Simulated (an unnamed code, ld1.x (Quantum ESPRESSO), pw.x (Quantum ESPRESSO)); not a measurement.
What a changed setting does to a pw.x run (sc Se)

Potential: PAW, ld1.x (Quantum ESPRESSO) 7.5, LDA (PW92); core [Ar] 3d10, reference 4s2 4p3; waves: 4s (bound): rcut 1.45, rcutus 1.70 bohr; 4s channel at 3.4 Ry: rcut 1.45, rcutus 1.70 bohr; 4p (bound): rcut 1.50, rcutus 1.70 bohr; 4p channel at 0.05 Ry: rcut 1.50, rcutus 1.70 bohr; 4d channel at 0.35 Ry: rcut 1.45, rcutus 1.70 bohr; 4d channel at 2.9 Ry: rcut 1.45, rcutus 1.70 bohr; local part: all-electron potential smoothed inside 1.50 bohr (lloc = -2); core correction: none; augmentation: PSQ, inside the norm-conserving radii.

The reference run (k-mesh 12³, cutoffs 40/320 Ry, Fermi–Dirac 0.01 Ry, mixing_beta 0.4, conv_thr 1e-9, no spin) gives -0.68 GPa at 21.385 Å³/atom, where all-electron LAPW gives -0.42 GPa. This run, with its own iteration cap, changes ecutrho/ecutwfc to 1, a wrong or extreme entry chosen on purpose.

```
&control
  calculation='scf', prefix='x', pseudo_dir='./', outdir='./tmp', tstress=.true., disk_io='none'
/
&system
  ibrav=0, nat=1, ntyp=1, ecutwfc=40, ecutrho=40, nbnd=10,
  occupations='smearing', smearing='fd', degauss=0.01
/
&electrons
  conv_thr=1e-09, mixing_beta=0.4, electron_maxstep=70
/
ATOMIC_SPECIES
Se 1.0 Se.UPF
CELL_PARAMETERS angstrom
  2.77568227 0.00000000 0.00000000
  0.00000000 2.77568227 0.00000000
  0.00000000 0.00000000 2.77568227
ATOMIC_POSITIONS crystal
Se 0.0000 0.0000 0.0000
K_POINTS automatic
12 12 12 0 0 0
```

```bash
pw.x < Se.scf.in > Se.scf.out
```

Question: How does the run end?

Answer: It stops with "set_cutoff: ecutrho <= ecutwfc?!?".

```
Error in routine set_cutoff (1):
     ecutrho <= ecutwfc?!?
```

The run took about 0.1 s on one core of a shared host (Neoverse-V2, 96 threads, 371 GiB, load 52).
